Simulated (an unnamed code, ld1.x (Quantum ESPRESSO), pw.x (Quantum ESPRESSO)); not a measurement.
**From atom to crystal: TM potential for rhodium (Rh)**

ld1.x (Quantum ESPRESSO) 7.5 input, shortened:

```
&input
   title='Rh', zed=45., rel=1, dft='PW', iswitch=3,
   config='[Kr] 4d8 4f-2 5s1 5p0'
 /
 &inputp
   pseudotype=2, tm=.true., lloc=0,
   nlcc=.true.
 /
4
5P  2  1   0.00   0.00  2.65  2.65  0.0
4D  3  2   8.00   0.00  1.65  1.65  0.0
4F  4  3  -2.00   0.15  2.55  2.55  0.0
5S  1  0   1.00   0.00  2.35  2.35  0.0
 &test
   configts(1)='4d8 5s1 5p0'
 /
```

Atomic tests: cutoffs needed: 55 Ry and 70 Ry (the cutoffs (Ry, on a coarse ladder) from which the occupation-weighted sum of valence levels, in a spherical-Bessel basis at the reference potential, stays within 10 and 1 mRy of its value at 400 Ry); ghost test: no extra level below or beside the all-electron valence levels (p, d, f, s tested) (spherical-Bessel basis up to 400 Ry, 20 bohr box); configuration tests: 1 of 9 tests not solved or not reliable.

Crystal test: fcc Rh in pw.x 7.5, no spin, 15³ k-points, Fermi–Dirac smearing 0.01 Ry, cutoffs 85/340 Ry. The reference is all-electron LAPW (unnamed code) with the same functional, mesh and smearing; V0 and B0 come from Birch–Murnaghan fits to the pressures at five volumes. Errors are pseudo minus all-electron; Δ is the rms difference of the E(V) curves that follow from these fits, minima aligned, over ±6 % about the mean V0. Mesh and smearing are coarse, so the numbers serve the comparison and aren't converged zero-temperature values; the lattice is a test structure that the element need not adopt.

All-electron: a0 = 3.757 Å (V0 = 13.25 Å³/atom), B0 = 313.3 GPa.

Task: How far does the potential miss the all-electron equation of state?

Result: mean pressure error (GPa): +5.51; a0 (Å): 3.779; a0 error (%): +0.58; B0 error (%): -3.4; Δ (meV/atom): 15.7. The largest radius (2.65 bohr) exceeds half the bond length (2.51 bohr), so the spheres overlap, which is one possible source of error among others. This is a poor potential for the solid. Atomic configuration tests: 1 of 9 tests not solved or not reliable.

```tsv
V (Å³/atom)	P all-electron (GPa)	P pseudo (GPa)
12.630	17.11	23.52
12.963	7.40	13.32
13.295	-0.94	4.54
13.627	-8.09	-3.02
13.960	-14.22	-9.53
```

Task: At the middle volume, how do free energy and pressure move when the wave cutoff is lowered (ecutrho kept at four times it)?

Result:

```
cutoff (Ry)  shift of F (meV/atom)  shift of P (GPa)
         38                +3838.5           -196.59
         51                 +317.0            -28.07
         68                   +3.4             -0.06
```

Input at the middle volume:

```
&control
  calculation='scf', prefix='x', pseudo_dir='./', outdir='./tmp', tstress=.true., disk_io='none'
/
&system
  ibrav=0, nat=1, ntyp=1, ecutwfc=85, ecutrho=340, nbnd=12,
  occupations='smearing', smearing='fd', degauss=0.01
/
&electrons
  conv_thr=1e-09, mixing_beta=0.4, electron_maxstep=70
/
ATOMIC_SPECIES
Rh 1.0 Rh.UPF
CELL_PARAMETERS angstrom
  0.00000000 1.88026667 1.88026667
  1.88026667 0.00000000 1.88026667
  1.88026667 1.88026667 0.00000000
ATOMIC_POSITIONS crystal
Rh 0.0000 0.0000 0.0000
K_POINTS automatic
15 15 15 0 0 0
```

```bash
pw.x < Rh.scf.in > Rh.scf.out
```

Lines of the output:

```
Message from routine setup:
     using ibrav=0 with symmetry is DISCOURAGED, use correct ibrav instead
     lattice parameter (alat)  =       5.0250  a.u.
     unit-cell volume          =      89.7191 (a.u.)^3
     number of electrons       =         9.00
     number of Kohn-Sham states=           12
     kinetic-energy cutoff     =      85.0000  Ry
     charge density cutoff     =     340.0000  Ry
     scf convergence threshold =      1.0E-09
     Exchange-correlation= PW
     number of k points=   120  Fermi-Dirac smearing, width (Ry)=  0.0100
     iteration #  1     ecut=    85.00 Ry     beta= 0.40
     total energy              =     -61.25479880 Ry
     estimated scf accuracy    <       0.11211039 Ry
     iteration #  2     ecut=    85.00 Ry     beta= 0.40
     total energy              =     -61.27217387 Ry
     estimated scf accuracy    <       0.00185076 Ry
     iteration #  3     ecut=    85.00 Ry     beta= 0.40
     total energy              =     -61.27254862 Ry
     estimated scf accuracy    <       0.00011239 Ry
     iteration #  4     ecut=    85.00 Ry     beta= 0.40
     total energy              =     -61.27255332 Ry
     estimated scf accuracy    <       0.00000149 Ry
     iteration #  5     ecut=    85.00 Ry     beta= 0.40
     total energy              =     -61.27255355 Ry
     estimated scf accuracy    <       0.00000012 Ry
     iteration #  6     ecut=    85.00 Ry     beta= 0.40
     the Fermi energy is    16.8363 ev
!    total energy              =     -61.27255355 Ry
     estimated scf accuracy    <          1.9E-10 Ry
     smearing contrib. (-TS)   =      -0.00549646 Ry
     The total energy is F=E-TS. E is the sum of the following terms:
     one-electron contribution =      14.92421662 Ry
     hartree contribution      =       3.80908482 Ry
     xc contribution           =     -27.74113126 Ry
     ewald contribution        =     -52.25922728 Ry
     convergence has been achieved in   6 iterations
          total   stress  (Ry/bohr**3)                   (kbar)     P=       45.36
     Message from routine punch:
     Nothing written, as per user request (disk_io='none')
```

The 8 pw.x runs together took about 58 s on one core of a shared server CPU.
